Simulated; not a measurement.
Computed with DFT PBE, scalar-relativistic, plane waves, PAW. Settings: cutoff 420 eV, Γ-centred meshes spaced at most about 0.3 Å⁻¹, and about 0.25 Å⁻¹ or finer for metals (2π included), Gaussian smearing. No spin polarisation.

Each guess is relaxed in cell and atoms at zero pressure, on a coarse mesh first where it starts far from rest and then on a converged one. The steps can't lower the symmetry of the start, but it can rise. Energies are static (0 K, no zero-point motion).

Two unrelaxed guesses for CaSi₂N₂:

A.

```yaml
crystal:
  lattice:
    - [1.82403, -3.15414, 0.00000]
    - [1.82403, 3.15414, 0.00000]
    - [0.00000, 0.00000, 8.00922]
  atoms:
    - { symbol: Ca, position: [0.50000, 0.50000, 0.00000] }
    - { symbol: Si, position: [0.62600, 0.37400, 0.50000] }
    - { symbol: Si, position: [0.37400, 0.62600, 0.50000] }
    - { symbol: N, position: [0.50000, 0.50000, 0.67332] }
    - { symbol: N, position: [0.50000, 0.50000, 0.32668] }
```

B.

```yaml
crystal:
  lattice:
    - [-2.01730, 2.50146, 3.62556]
    - [2.01730, -2.50146, 3.62556]
    - [2.01730, 2.50146, -3.62556]
  atoms:
    - { symbol: Ca, position: [0.00000, 0.00000, 0.00000] }
    - { symbol: Si, position: [0.74185, 0.50000, 0.24185] }
    - { symbol: Si, position: [0.25815, 0.50000, 0.75815] }
    - { symbol: N, position: [0.69840, 0.19840, 0.50000] }
    - { symbol: N, position: [0.30160, 0.80160, 0.50000] }
```

Task: Where do they end, and which end is lower?

Result: A ends lower, by 236 meV/atom. A: Cmmm at 18.4 Å³/atom → Cmmm at 21.2 Å³/atom; B: Immm at 14.6 Å³/atom → Immm at 17.5 Å³/atom. Counting N atoms around Ca and Si (those within 1.25 times the shortest such distance or 1.15 times the sum of covalent radii, 1.27 where that leaves under three), the end of A has Ca 2, Si 2 and the end of B has Ca 4, Si 2. The end of A holds Si–Si nets (shortest 2.38 Å); the end of B holds Si–Si chains (shortest 2.11 Å). End of A. Conventional cell: a = 3.877 Å, b = 7.764 Å, c = 7.058 Å. Around Ca lie 2 N at 2.23 Å; around Si lie 2 N at 1.76 Å and 3 Si at 2.38–2.45 Å; N is surrounded by 2 Si at 1.76 Å and 1 Ca at 2.23 Å. End of B. Conventional cell: a = 4.381 Å, b = 5.890 Å, c = 6.769 Å. Ca is surrounded by 4 N at 2.72 Å and 4 Si at 3.13 Å; around Si lie 2 N at 1.75 Å, 1 Si at 2.11 Å, 1 Si at 2.27 Å and 2 Ca at 3.13 Å; N has 2 Si at 1.75 Å, 1 N at 2.67 Å and 2 Ca at 2.72 Å.

Ends held by symmetry can be saddle points. A magnetic state wasn't ruled out in cells without spin, among them Cmmm, Immm.
